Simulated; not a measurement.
An input:

```yaml
crystal:
  lattice:
    - [-2.0231950677, 1.6998715491, 1.5042544087]
    - [1.6998715491, -2.0231950677, 1.5042544087]
    - [4.5291944196, 4.5291944196, -2.0964220254]
  atoms:
    - { symbol: Cd, position: [0.9585899964, 0.0414100036, 0.0] }
    - { symbol: Cd, position: [0.7914100036, 0.2085899964, 0.5] }
hamiltonian:
  xc: revpbe
  pseudopotentials:
    kind: paw
    paw:
      Cd: "pseudopotentials/Cd.paw"
basis:
  ecutwfc: 420
  fft_grid_basis: typed
kpoints:
  mp_grid: { grid: [21, 21, 9], shift: [0, 0, 0] }
magnetization:
  spin_polarized: false
scf:
  occupations: { method: fermi_dirac, width: 0.1 }
```

Output

```
Engine: dft, aarch64-unknown-linux-gnu
Pseudopotentials: kind: paw
Pseudopotential: Cd, paw, valence charge 20, recommended cutoff 420 eV (normal) 
Functional definition: revPBE
  parameter kappa = 1.245
  parameter beta = 0.06672455060314922
  exchange = pbe_x(kappa = kappa, mu = beta*pi^2/3)
  correlation = pbe_c(beta = beta)
Crystal: 2 atoms, lattice volume = 48.207 Å³
Basis set: ecut = 420 eV, 945 PW (Γ)
Bands: 24, of which v1, the nominal top of the filled ones, is band 20 counted from 1 (19 counted from 0)
Symmetry: 4 space group operations
Space group: C2/c (ITA 15), of the structure as read, at distance tolerance 3.6e-5 Å
k-points: 1045 of 3969
Non-local potential: Cd, projectors of the file, l = 0: 3, l = 1: 2, l = 2: 2, l = 3: 1
PAW form: soft (Blöchl's): semilocal exchange-correlation on the pseudo side does not see the compensation charge
PAW frozen core: Cd, regenerated for the run's functional, and the local potential with it (the file was generated under x = pbe(κ = 0.804, μ = 0.2195149727645171), c = pbe(β = 0.06672455060314922))
PAW one-centre angular grid: Cd, 590 points (default); XC on 64 Gauss nodes
Initial density: superposition of atomic densities (neutral atoms: chi_scale 0, normalization atom), corrected by the library's trained network
Initial wavefunctions: pseudopotential atomic-orbital guess
Functional: x = revpbe(κ = 1.245, μ = 0.2195149727645171), c = pbe(β = 0.06672455060314922)
SCF iter   1: F=—  HF=-16520.638830 eV  |F-HF|=—  |Δ(HF+E_count)|=         —  Δρ=3.11e-3  dr2=3.17e-3  ethr=1.77e-3  ⟨swp⟩=5.7  Hψ=95317  notcnv=0
SCF iter   2: F=—  HF=-16520.638595 eV  |F-HF|=—  |Δ(HF+E_count)|=   2.35e-4  Δρ=1.16e-3  dr2=4.40e-4  ethr=7.92e-6  ⟨swp⟩=2.5  Hψ=50107  notcnv=0
SCF iter   3: F=—  HF=-16520.638651 eV  |F-HF|=—  |Δ(HF+E_count)|=   5.56e-5  Δρ=4.38e-4  dr2=7.70e-5  ethr=1.10e-6  ⟨swp⟩=2.0  Hψ=37433  notcnv=0
SCF iter   4: F=—  HF=-16520.638697 eV  |F-HF|=—  |Δ(HF+E_count)|=   4.60e-5  Δρ=9.05e-5  dr2=6.02e-6  ethr=1.92e-7  ⟨swp⟩=2.0  Hψ=27227  notcnv=0
SCF iter   5: F=—  HF=-16520.638697 eV  |F-HF|=—  |Δ(HF+E_count)|=   4.17e-8  Δρ=1.82e-5  dr2=1.21e-7  ethr=1.51e-8  ⟨swp⟩=2.0  Hψ=37182  notcnv=0
SCF iter   6: F=-16520.638697 eV  HF=-16520.638697 eV  |F-HF|=4.64e-9  |Δ(HF+E_count)|=   5.17e-8  Δρ=4.35e-6  dr2=9.91e-9  ethr=2.50e-10  ⟨swp⟩=2.0  Hψ=50198  notcnv=0
SCF 1 converged in 6 iterations: F = -16520.638697 eV  dr2 = 9.91e-9
SCF converged after 6 iterations
Free energy (F): -16520.638697 eV
Harris-Foulkes:  -16520.638697 eV  (|F-HF|=4.64e-9)
Internal energy: -16520.619560 eV  (E = F + TS)
E sigma→0 (E₀):  -16520.629128 eV
Entropy (-TS):   -0.019137 eV (-9.569 meV/atom)
Fermi energy:    12.836047 eV
--- Per-component energies (eV) ---
  E_band       = -857.138054
  E_kinetic    = 1008.404195
  E_local      = -6269.695578  (includes V_loc(G=0)·N_el)
  E_nonlocal   = 62.725049
  E_hartree    = 2930.689772
  E_xc         = -353.940349
  E_vxc        = -443.219906  (∫ρ·V_xc dr)
  E_paw        = -8176.070524  (= ΣΔE_a)
  E_vpaw       = -1076.731753  (= ΣTr[D̂ρ^β])
  E_aug_tail   = 0.000027  (compensation charges beyond the density's cutoff)
  E_ewald      = -5722.571191
  E_core_change = -0.160961  (= ΣΔE_core)
  E_smearing   = -0.019137  (= −TS)
  E_closure    = -0.000000  (closes the sum)
  Σ components = -16520.638697   (vs F -16520.638697, Δ=0.00e0)
```

The run behind this (2 atoms in its input) needed 21 s of wall time on 2 threads (processor not recorded). The program was a development build.
